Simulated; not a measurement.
Level of theory: DFT PBE, scalar-relativistic, plane waves, PAW. Settings: cutoff 420 eV, Γ-centred meshes spaced at most about 0.3 Å⁻¹, and about 0.25 Å⁻¹ or finer for metals (2π included), Gaussian smearing. No spin polarisation.

Temperature and zero-point effects are left out.

Two relaxed structures of Be₂N:

A.

Space group Fm-3m (No. 225). a = 4.413 Å, b = 4.413 Å, c = 4.413 Å, α = 90.00°, β = 90.00°, γ = 90.00°
```csv
atom,site,symmetry,x,y,z
Be,8c,-43m,0.2500,0.7500,0.7500
N,4a,m-3m,0.0000,0.0000,0.0000
```

B.

Space group R-3m:H (No. 166). a = 3.431 Å, b = 3.431 Å, c = 6.580 Å, α = 90.00°, β = 90.00°, γ = 120.00°
```
atom  site  symmetry       x       y       z
  Be    6c        3m  0.3333  0.6667  0.4199
   N    3b       -3m  0.3333  0.6667  0.1667
```

Question: Which form is favoured at zero pressure, and by what margin per atom?

Answer: B is lower, by 93 meV/atom. A has the anti-fluorite type, space group Fm-3m (No. 225), 7.2 Å³/atom and no gap on its mesh; B has space group R-3m (No. 166), 7.5 Å³/atom and no gap. Counting N atoms around Be (those within 1.25 times the shortest such distance or 1.15 times the sum of covalent radii; a plus sign parts nearer from farther groups), A has Be 4 and B has Be 1+3. The lower one is the more open, so pressure narrows the difference. Even the lower one lies +0.09 eV/atom against the reference forms of the elements (uncorrected), a margin that errors in the energy of the gaseous reference can exceed. In A, Be is surrounded by 4 N at 1.91 Å and 6 Be at 2.21 Å; N is surrounded by 8 Be at 1.91 Å. In B, Be has 1 N at 1.67 Å and 3 N at 2.05 Å; N is surrounded by 2 Be at 1.67 Å and 6 Be at 2.05 Å. Both come from invented guesses. The lowest form computed isn't among them: it has the anti-cadmium chloride type, space group R-3m (No. 166), 8.3 Å³/atom and lies 0.48 eV/atom below the best shown.

In Fm-3m, R-3m an odd number of electrons in the primitive cell allows no gap without spin; a larger cell or a magnetic state could open one. Cells relaxed within their symmetry can be saddle points. Some types were kept out of the candidates beforehand, so the set may lack a known form.
